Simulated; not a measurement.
**Zn3SO2: competing structures**

Level of theory: DFT PBE, scalar-relativistic, plane waves, PAW. All cells share a 420 eV cutoff and Γ-centred k meshes spaced at most about 0.3 Å⁻¹ (about 0.25 or finer for metals, 2π included). No spin polarisation.

The zero of energy is the elements' standard structures at the same level (O₂ as a molecule); no fitted shifts are applied.

These are static total energies at zero pressure. Only the structures computed here compete, so a lower one can exist. For metals, differences of a few meV/atom aren't resolved. Kohn–Sham gaps at this level usually fall short of measured ones. The zero gap of P3m1, P6_3mc, P-3m1 may come from the functional, which often closes small gaps. The reference form of S is held partly by dispersion forces, which this level lacks.

Invented guesses were relaxed alike, and ends that match in structure were merged. ΔE counts from the first row. Coordination counts O or S atoms around Zn (for each partner element, those within 1.25 times its shortest distance or 1.15 times the sum of covalent radii, where it is the nearest in units of that sum or under 1.3; a plus sign parts groups by distance over the sum of covalent radii; the shortest distance is added where it exceeds 1.18 times the sum of covalent radii; a slash parts the counts of unlike sites). The ends were matched against large subsets of the Crystallography Open Database and the Materials Project, so a missing match doesn't prove that a structure is unreported.

```json
{"#": "1", "reached from": "S and O ordered on zinc blende sites", "type and space group": "P3m1 (No. 156)", "atoms": "6", "Å³/atom": "14.7", "coordination": "Zn 4", "ΔE (meV/atom)": "0", "gap on mesh (eV)": "0.00", "in databases": "no match"}
{"#": "2", "reached from": "O/S ordered on a cell of ZnS", "type and space group": "P6_3mc (No. 186)", "atoms": "12", "Å³/atom": "14.7", "coordination": "Zn 4", "ΔE (meV/atom)": "0", "gap on mesh (eV)": "0.00", "in databases": "no match"}
{"#": "3", "reached from": "S and O ordered on rock salt sites", "type and space group": "P-3m1 (No. 164)", "atoms": "6", "Å³/atom": "12.2", "coordination": "Zn 6/6 from 2.2 Å", "ΔE (meV/atom)": "214", "gap on mesh (eV)": "0.00", "in databases": "no match"}
{"#": "4", "reached from": "S and O ordered on rock salt sites", "type and space group": "I4/mmm (No. 139)", "atoms": "6", "Å³/atom": "12.6", "coordination": "Zn 2+4/4+2", "ΔE (meV/atom)": "225", "gap on mesh (eV)": "0.78", "in databases": "no match"}
```

The first two are tied within the noise. The first: Space group P3m1 (No. 156), trigonal, a = 3.460 Å, c = 8.511 Å. Zn on its first site has 3 O at 2.08 Å and 1 S at 2.34 Å; Zn on its second site has 4 O at 1.99–2.08 Å; Zn on its third site has 1 O at 1.98 Å and 3 S at 2.26 Å; S has 4 Zn at 2.26–2.34 Å; O on its first site is surrounded by 4 Zn at 1.99–2.08 Å; 1 more site not described. Its energy over the elements is −1.10 eV/atom. Whether it is stable depends on the other phases of the system, which aren't compared here. An observed structure of this formula, if there is one, may be missing.

```
Zn S O
1.0
     3.46028    0.00000    0.00000
    -1.73014    2.99669    0.00000
     0.00000    0.00000    8.51126
Zn S O
3 1 2
Direct
  0.00000 0.00000 0.71978
  0.33333 0.66667 0.41705
  0.66667 0.33333 0.11745
  0.00000 0.00000 0.99429
  0.33333 0.66667 0.65117
  0.66667 0.33333 0.35025
```

The second: Space group P6_3mc (No. 186), hexagonal, a = 3.459 Å, c = 17.033 Å. Zn on its first site has 3 O at 2.08 Å and 1 S at 2.34 Å; Zn on its second site is surrounded by 1 O at 1.98 Å and 3 S at 2.26 Å; around S lie 4 Zn at 2.26–2.34 Å; O on its first site is surrounded by 4 Zn at 1.98–2.08 Å; 2 more sites not described. Counting O or S atoms around Zn, the first and the second both have Zn 4. Shaken at random and relaxed again, row 1 came back. Cells without such a test can be saddle points.
